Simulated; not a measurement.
Computed with DFT PBE, scalar-relativistic, plane waves, PAW. Settings: cutoff 420 eV, Γ-centred meshes spaced at most about 0.3 Å⁻¹ (2π included), Gaussian smearing. No spin polarisation.

All energies are static (0 K, no zero-point motion).

Two relaxed structures of CdF₂:

1.

```
CELL_PARAMETERS angstrom
3.78063 0.00000 0.00000
0.00000 3.78063 0.00000
0.00000 0.00000 3.29561
ATOMIC_POSITIONS crystal
Cd 0.00000 0.00000 0.00000
F 0.50000 0.00000 0.33105
F 0.00000 0.50000 0.66895
```

2.

```
CELL_PARAMETERS angstrom
3.55337 0.00000 0.00000
-1.77668 3.07730 0.00000
0.00000 0.00000 4.97125
ATOMIC_POSITIONS crystal
Cd 0.00000 0.00000 0.00000
F 0.33333 0.66667 0.20012
F 0.66667 0.33333 0.79988
```

Question: Which would you expect to be lower, and how large is the difference?

Answer: Cell 2 is lower, by 99 meV/atom. Cell 1 has space group P-4m2 (No. 115), 15.7 Å³/atom and a gap of 2.65 eV on its mesh; cell 2 has the cadmium iodide type, space group P-3m1 (No. 164), 18.1 Å³/atom and a gap of 3.43 eV. Counting F atoms around Cd (those within 1.25 times the shortest such distance or 1.15 times the sum of covalent radii, 1.27 where that leaves under three), cell 1 has Cd 4 and cell 2 has Cd 6. In cell 1, Cd is surrounded by 4 F at 2.18 Å; around F lie 2 Cd at 2.18 Å. In cell 2, Cd has 6 F at 2.28 Å; around F lie 3 Cd at 2.28 Å. Both come from invented guesses. Shaken at random and relaxed again, cell 1 falls into a cell with the fluorite type, space group Fm-3m (No. 225), 167 meV/atom lower and the lowest form computed, so it is a saddle point or a shallow minimum.

No dispersion correction is applied, so the spacing and binding between layers, chains or molecules are poorly described (P-3m1), and this can change margins and order among such cells. Kohn–Sham gaps at this level usually fall short of measured ones. Cells without such a test can be saddle points. Some types were kept out of the candidates beforehand, so the set may lack a known form.
